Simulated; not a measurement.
A crystal relaxed with r2SCAN has space group R-3m:H (No. 166) and a = 4.037 Å, c = 19.597 Å.

```json
{"atom": "S", "site": "3a", "x": "0.0000", "y": "0.0000", "z": "0.0000"}
{"atom": "Te", "site": "3b", "x": "0.6667", "y": "0.3333", "z": "0.8333"}
{"atom": "Xx", "site": "6c", "x": "0.3333", "y": "0.6667", "z": "0.9253"}
```

r2SCAN gives a direct gap of 0.28 eV at F. A second conduction valley, at Γ, lies only 10 meV higher, so their order isn't settled. PBE gives a direct gap of 0.22 eV at F. Meshes: r2SCAN 8×8×8, PBE 8×8×8.

Problem. Which element is Xx?
A. Si
B. C
C. Pb
D. Ge

Solution. D. Xx is Ge: Ge2TeS, ordered on the rocksalt lattice (R-3m) with 4 atoms a cell. S is surrounded by 6 Ge at 2.75 Å; Te is surrounded by 6 Ge at 2.95 Å; Ge is surrounded by 3 S at 2.75 Å and 3 Te at 2.95 Å.

All values are calculated for a non-magnetic cell, which may be hypothetical.

No spin-orbit coupling is included; it can move band edges with weight on the heavy atoms by tenths of an eV.

Wall time of the runs with 4 atoms in the input: PBE band structure, 10 s; r2SCAN single point, 16 s; r2SCAN relaxation, 46 s; PBE relaxation, 59 s. They ran on 2 threads of Intel Xeon at 2.7 GHz. Each time covers all that its run computed. The hosts were shared with other jobs. The program was a development build.
